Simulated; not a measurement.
All numbers below come from DFT PBE, scalar-relativistic, plane waves, PAW. All cells share a 420 eV cutoff and Γ-centred k meshes spaced at most about 0.3 Å⁻¹ (about 0.25 or finer for metals, 2π included). No spin polarisation.

Each guess is relaxed in cell and atoms at zero pressure, on a coarse mesh first where it starts far from rest and then on a converged one. The steps can't lower the symmetry of the start, but it can rise. Energies are static (0 K, no zero-point motion).

Two unrelaxed guesses for SnBi3O:

A.

```cif
data_structure
_symmetry_space_group_name_H-M 'Pm-3m'
_symmetry_Int_Tables_number 221
_cell_length_a 4.7565
_cell_length_b 4.7565
_cell_length_c 4.7565
_cell_angle_alpha 90.000
_cell_angle_beta 90.000
_cell_angle_gamma 90.000
_cell_volume 107.61
loop_
_atom_site_label
_atom_site_type_symbol
_atom_site_symmetry_multiplicity
_atom_site_Wyckoff_symbol
_atom_site_fract_x
_atom_site_fract_y
_atom_site_fract_z
_atom_site_occupancy
Sn1 Sn 1 b 0.50000 0.50000 0.50000 1
Bi1 Bi 3 c 0.50000 0.50000 0.00000 1
O1 O 1 a 0.00000 0.00000 0.00000 1
```

B.

```cif
data_structure
_symmetry_space_group_name_H-M 'P4/mmm'
_symmetry_Int_Tables_number 123
_cell_length_a 5.3349
_cell_length_b 5.3349
_cell_length_c 5.1408
_cell_angle_alpha 90.000
_cell_angle_beta 90.000
_cell_angle_gamma 90.000
_cell_volume 146.31
loop_
_atom_site_label
_atom_site_type_symbol
_atom_site_symmetry_multiplicity
_atom_site_Wyckoff_symbol
_atom_site_fract_x
_atom_site_fract_y
_atom_site_fract_z
_atom_site_occupancy
Sn1 Sn 1 a 0.00000 0.00000 0.00000 1
Bi1 Bi 2 e 0.00000 0.50000 0.50000 1
Bi2 Bi 1 d 0.50000 0.50000 0.50000 1
O1 O 1 c 0.50000 0.50000 0.00000 1
```

Question: Which guess leads to the lower structure, and by how much?

Answer: B ends lower, by 0.99 eV/atom. A: Pm-3m at 21.5 Å³/atom → Pm-3m (antiperovskite type) at 38.7 Å³/atom; B: P4/mmm at 29.3 Å³/atom → P4/mmm at 31.7 Å³/atom. Counting Bi or Sn atoms around O (for each partner element, those within 1.25 times its shortest distance or 1.15 times the sum of covalent radii, where it is the nearest in units of that sum or under 1.3; the shortest distance is added where it is long for a bond), the end of A has O 12 from 4.1 Å and the end of B has O 2. End of A. Conventional cell: a = 5.782 Å. Around Sn lie 6 Bi at 2.89 Å; Bi has 2 Sn at 2.89 Å, 4 O at 4.09 Å and 8 Bi at 4.09 Å; O has 12 Bi at 4.09 Å (long contacts). End of B. Conventional cell: a = 6.159 Å, c = 4.183 Å. Around Sn lie 8 Bi at 3.72 Å and 2 Sn at 4.18 Å; Bi on a site of symmetry mmm is surrounded by 2 Bi at 3.08 Å, 4 O at 3.72 Å and 4 Sn at 3.72 Å; around O lie 2 Bi at 2.09 Å; 1 more site not described.

Ends held by symmetry can be saddle points. Neither end is the lowest form computed: that has the antiperovskite type, space group Pm-3m (No. 221) and lies 0.30 eV/atom below the better end. Even the lowest of the cells shown lies +0.21 eV/atom against the elements. These runs have no spin–orbit coupling, which can matter for Bi. Some structure types and database cells were kept out of the candidates from the start, so a known form may be missing.
